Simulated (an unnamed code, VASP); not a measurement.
## CaSe: VASP beside the unnamed code

The input INCAR:

```
ALGO     = Normal         # electronic algorithm
EDIFF    = 1E-7           # SCF threshold, eV
ENCUT    = 520            # plane-wave cutoff, eV
GGA      = PE             # functional
ISIF     = 2              # what is computed and relaxed
ISMEAR   = -1             # smearing method
LASPH    = True           # aspherical terms in the spheres
LCHARG   = False          # write CHGCAR
LREAL    = False          # projectors in reciprocal space
LWAVE    = False          # write WAVECAR
NBANDS   = 15             # bands
NELM     = 100            # most SCF steps
PREC     = Accurate       # precision mode
SIGMA    = 0.02           # smearing width, eV
```

File KPOINTS:

```
k-points
0
Gamma
  6 6 6
```

POSCAR

```
CaSe
1.0
    0.1198152879      3.3124682791      3.3124682791
    3.3124682791      0.1198152879      3.3124682791
    3.3124682791      3.3124682791      0.1198152879
Ca Se
1 1
Direct
    0.0037716258      0.0037716258      0.0037716258
    0.2462283742      0.2462283742      0.2462283742
```

Input for the unnamed code:

```yaml
crystal:
  lattice:
    - [0.1198152879, 3.3124682791, 3.3124682791]
    - [3.3124682791, 0.1198152879, 3.3124682791]
    - [3.3124682791, 3.3124682791, 0.1198152879]
  atoms:
    - { symbol: Ca, position: [0.0037716258, 0.0037716258, 0.0037716258] }
    - { symbol: Se, position: [0.2462283742, 0.2462283742, 0.2462283742] }
kpoints:
  mp_grid: { grid: [6, 6, 6] }
  band_path:
    path:
      - [0.0, 0.0, 0.0]
      - [-0.5, -0.5, 0.0]
      - [-0.375, -0.375, 0.25]
      - [-0.375, 0.0, 0.375]
      - [0.0, 0.0, 0.5]
      - [-0.5, -0.25, 0.25]
      - [-0.2625, 0.0, 0.2625]
    npoints: 1
hamiltonian:
  xc: pbe
scf:
  occupations: { method: fermi_dirac, width: 0.02 }
  n_extra_bands: 4
output:
  forces: true
  stress: true
  eigenvalues: true
```

Change from the starting cell: epitaxial_111 strain -2.6%.

Alike in both runs: task single point; functional PBE; k mesh 6 × 6 × 6; occupations fermi-dirac, width 0.02 eV; no spin polarisation.

```csv
,VASP,unnamed code
version,VASP 6.6.1,unnamed code
potentials or method,"VASP PAW PBE potentials, release 64 (Ca_sv, Se)","plane waves, PAW"
plane-wave cutoff (eV),520,420
valence electrons in the cell,16,26
```

VASP gave:

- gap on the k mesh at the Fermi level (eV): 3.15
- pressure (GPa): 1.4
- largest component of the traceless stress (GPa): 0.37

Which values does the unnamed code return?

gap on the k mesh at the Fermi level (eV): 3.16; pressure (GPa): 1.3; largest component of the traceless stress (GPa): 0.37.

The two sets of potentials don't hold the same shells in valence.

A k mesh can miss the band edges.
